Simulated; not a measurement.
## Calculated with an electronic-structure code: Na₃IO, single run

input.yaml:

```yaml
crystal:
  lattice:
    - [4.746848, 0.0, 0.0]
    - [0.0, 4.746848, 0.0]
    - [0.0, 0.0, 4.746848]
  atoms:
    - { symbol: O, position: [0.0, 0.0, 0.0] }
    - { symbol: I, position: [0.5, 0.5, 0.5] }
    - { symbol: Na, position: [0.5, 0.0, 0.0] }
    - { symbol: Na, position: [0.0, 0.5, 0.0] }
    - { symbol: Na, position: [0.0, 0.0, 0.5] }
  symmetry: { tolerance: 0.0003 }
kpoints:
  mp_grid: { grid: [4, 4, 4], shift: [0, 0, 0] }
magnetization:
  spin_polarized: false
scf:
  occupations: { method: methfessel_paxton, width: 0.15 }
hamiltonian:
  pseudopotentials: { kind: paw }
  xc: pbe
basis:
  ecutwfc: 420
output:
  forces: true
  stress: true
  eigenvalues: true
  write_density: true
  write_potential: true
  elf: true
  volumetric_format: npy
```

Launch command:

```bash
dft run input.yaml --threads 1 --pin off --max-ram 2560MiB --backend cpu --events-out ev --progress --plain --runs-dir out
```

Origin of the cell: a known structure type with other elements, at an estimated volume, so it need not be a known compound.

Output (shortened):

```
Pseudopotentials: kind: paw
Pseudopotential: O, paw, valence charge 6, recommended cutoff 420 eV (normal), O.paw
Pseudopotential: I, paw, valence charge 17, recommended cutoff 420 eV (normal), I.paw
Pseudopotential: Na, paw, valence charge 9, recommended cutoff 420 eV (normal), Na.paw
Functional definition: PBE
  exchange = pbe_x(kappa = kappa, mu = beta*pi^2/3)
  correlation = pbe_c(beta = beta)
Crystal: 5 atoms, lattice volume = 106.959 Å³
Basis set: ecut = 420 eV, 2103 PW (Γ), exchange–correlation on 64×64×64 points (8 copies of the dense FFT grid, shifted against one another)
Bands: 30, of which v1, the nominal top of the filled ones, is band 25 counted from 1 (24 counted from 0)
Symmetry: 48 space group operations
Space group: Pm-3m (ITA 221), of the structure as read, at distance tolerance 1.4e-3 Å
[… 7 lines left out …]
Initial density: superposition of atomic densities (neutral atoms: chi_scale 0, normalization atom), corrected by the library's trained network
Functional: x = pbe(κ = 0.804, μ = 0.219515), c = pbe(β = 0.066725)
SCF iter   1: F=—  HF=-12543.403535 eV  Δρ=2.46e-3  dr2=1.24e-2
SCF iter   2: F=—  HF=-12543.400353 eV  S|Δr|=    0.00e0  Δρ=2.40e-3  dr2=4.70e-3
SCF iter   3: F=—  HF=-12543.399555 eV  S|Δr|=    0.00e0  Δρ=5.65e-4  dr2=9.21e-4  defer=3
SCF iter   4: F=—  HF=-12543.399431 eV  S|Δr|=    0.00e0  Δρ=4.08e-4  dr2=2.74e-4  defer=3
SCF iter   5: F=—  HF=-12543.399329 eV  S|Δr|=    0.00e0  Δρ=2.05e-4  dr2=7.34e-5  defer=3
SCF iter   6: F=—  HF=-12543.398363 eV  S|Δr|=    0.00e0  Δρ=4.62e-5  dr2=3.16e-6  defer=3
SCF iter   7: F=—  HF=-12543.398363 eV  S|Δr|=    0.00e0  Δρ=2.11e-5  dr2=4.08e-7  defer=3
SCF iter   8: F=—  HF=-12543.398362 eV  S|Δr|=    0.00e0  Δρ=7.95e-6  dr2=1.17e-7
SCF iter   9: F=-12543.398362 eV  HF=-12543.398362 eV  S|Δr|=    0.00e0  Δρ=1.60e-6  dr2=3.99e-9
SCF 1 converged in 9 iterations: F = -12543.398362 eV  dr2 = 3.99e-9
SCF converged after 9 iterations
Stability not checked: this state was not tested for a lower state beside it, because cold or Methfessel-Paxton smearing, or corrected tetrahedra, fill the levels in a way that the test cannot read (fill_not_monotonic; […]
Free energy (F): -12543.398362 eV
Harris-Foulkes:  -12543.398362 eV  (|F-HF|=3.38e-9)
Internal energy: -12543.398362 eV  (E = F + TS)
E sigma→0 (E₀):  -12543.398362 eV
Fermi energy:    5.526661 eV
--- Per-component energies (eV) ---
  E_band       = -1004.632574
  E_kinetic    = 726.289172
  E_local      = -5930.155741  (includes V_loc(G=0)·N_el)
  E_nonlocal   = 303.501255
  E_hartree    = 2421.630779
  E_xc         = -320.697612
  E_vxc        = -375.506176  (∫ρ·V_xc dr)
  E_paw        = -5763.808670  (= ΣΔE_a)
  E_vpaw       = -572.028393  (= ΣTr[D̂ρ^β])
  E_aug_tail   = 0.002491  (compensation charges beyond the density's cutoff)
  E_ewald      = -3980.160037
  E_smearing   = 0.000000  (= −TS)
  Σ components = -12543.398362   (vs F -12543.398362, Δ=0.00e0)
--- Forces (eV/Å), atoms counted from 1 ---
  atom   1  O     -0.000000     0.000000    -0.000000
  atom   2  I      0.000000    -0.000000     0.000000
  atom   3  Na     0.000000    -0.000000     0.000000
  atom   4  Na     0.000000     0.000000    -0.000000
  atom   5  Na     0.000000    -0.000000    -0.000000
  max |Σ_I F_I| component: 0.0 eV/Å
--- Stress (GPa, compression-positive) ---
       -0.193864       0.000000       0.000000
        0.000000      -0.193864       0.000000
        0.000000       0.000000      -0.193864
  P = ⅓ Tr σ = -0.1939 GPa (-1.939 kbar)
```

Caveats: no spin-orbit coupling, though heavy elements are present.

Time: 3.1 s of wall time on 1 CPU thread(s) of a shared host, from the program's own first density.
